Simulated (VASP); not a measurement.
Crystal: Te2Pd.

```
Pd Te
1.0
     0.00000    3.33749    3.33749
     3.33749    0.00000    3.33749
     3.33749    3.33749    0.00000
Pd Te
1 2
Direct
  0.00000 0.00000 0.00000
  0.25000 0.25000 0.25000
  0.75000 0.75000 0.75000
```

Measurements of this composition are mostly on another form, of space group No. 164.

Base run:

```yaml
Program: VASP 6.6.1
Functional: PBEsol
Potentials_or_basis: VASP PAW PBE potentials, release 64 (Pd, Te)
Cutoff: 520 eV
k_mesh: 5 × 5 × 5
Occupations: gaussian, width 0.05 eV
Spin: collinear spin, ferromagnetic start
Starting_moments: "[0.5, 0.0, 0.0] μB"
Hubbard_terms: Pd d U = 2 eV
```

Its results: band gap on the k mesh none (metal or under the smearing width); pressure -1.5 GPa; net moment 0.00 μB per cell.

The run is repeated on the same cell with these changes: functional from PBEsol to PBE; hubbard terms from Pd d U = 2 eV to Pd d U = 4 eV. What comes out?

Band gap on the k mesh none (metal or under the smearing width); pressure 1.5 GPa; net moment 0.00 μB per cell.

Several settings changed at once, so the effect can't be laid on one alone.

Caveats: the U is typed as a test and isn't derived for this compound; the PAW data sets were made with another functional, which shifts forces and pressure a little (some runs).

Wall-clock times with 3 atoms in the input: PBE+U single point, 21 s; PBEsol+U single point, 24 s. They ran on one MPI rank of Intel Xeon Platinum 8559C (Emerald Rapids). Launch command: `mpirun -np 1 vasp_std > vasp.out`. Each time covers all that its run computed. The hosts were shared with other jobs.
